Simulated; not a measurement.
Level of theory: DFT PBE, scalar-relativistic, plane waves, PAW. Settings: cutoff 420 eV, Γ-centred meshes spaced at most about 0.3 Å⁻¹, and about 0.25 Å⁻¹ or finer for metals (2π included), Gaussian smearing. No spin polarisation.

Each guess is relaxed in cell and atoms at zero pressure, on a coarse mesh first where it starts far from rest and then on a converged one. The steps can't lower the symmetry of the start, but it can rise. Energies are static (0 K, no zero-point motion).

Two unrelaxed guesses for SrTa2O2:

A.

Space group R-3m:H (No. 166). a = 5.158 Å, b = 5.158 Å, c = 6.360 Å, α = 90.00°, β = 90.00°, γ = 120.00°
```csv
atom,site,symmetry,x,y,z
Sr,3b,-3m,0.3333,0.6667,0.1667
Ta,6c,3m,0.3333,0.6667,0.7774
O,6c,3m,0.3333,0.6667,0.0071
```

B.

Space group P4/mbm (No. 127). a = 6.979 Å, b = 6.979 Å, c = 3.474 Å, α = 90.00°, β = 90.00°, γ = 90.00°
```json
{"atom": "Sr", "site": "2a", "symmetry": "4/m..", "x": "0.0000", "y": "0.0000", "z": "0.0000"}
{"atom": "Ta", "site": "4g", "symmetry": "m.2m", "x": "0.1201", "y": "0.6201", "z": "0.0000"}
{"atom": "O", "site": "4h", "symmetry": "m.2m", "x": "0.6746", "y": "0.1746", "z": "0.5000"}
```

Question: Do they relax into the same structure? If not, which is lower?

Answer: No. B ends lower, by 94 meV/atom. A: R-3m at 9.8 Å³/atom → R-3m at 25.2 Å³/atom; B: P4/mbm at 16.9 Å³/atom → P4/mbm at 24.5 Å³/atom. Counting O atoms around Sr and Ta (those within 1.25 times the shortest such distance or 1.15 times the sum of covalent radii; the shortest distance is added where it is long for a bond), the end of A has Sr 2, Ta 1 and the end of B has Sr 8 from 3.5 Å, Ta 2. End of A. Conventional cell: a = 5.662 Å, c = 13.616 Å. Sr is surrounded by 2 O at 2.49 Å and 6 Ta at 3.28 Å; Ta has 1 O at 1.74 Å and 3 Sr at 3.28 Å; O has 1 Ta at 1.74 Å and 1 Sr at 2.49 Å. End of B. Conventional cell: a = 8.340 Å, c = 3.516 Å. Around Sr lie 4 Ta at 3.36 Å, 2 Sr at 3.52 Å and 8 O at 3.53 Å; Ta is surrounded by 2 O at 1.93 Å, 1 Ta at 2.66 Å and 2 Sr at 3.36 Å; around O lie 2 Ta at 1.93 Å, 2 O at 3.52 Å and 4 Sr at 3.53 Å.

Ends held by symmetry can be saddle points. Neither end is the lowest form computed: that has space group P6/mmm (No. 191) and lies 0.73 eV/atom below the better end. Spin–orbit coupling, which can matter for Ta, is left out. Some types were kept out of the candidates beforehand, so the set may lack a known form.
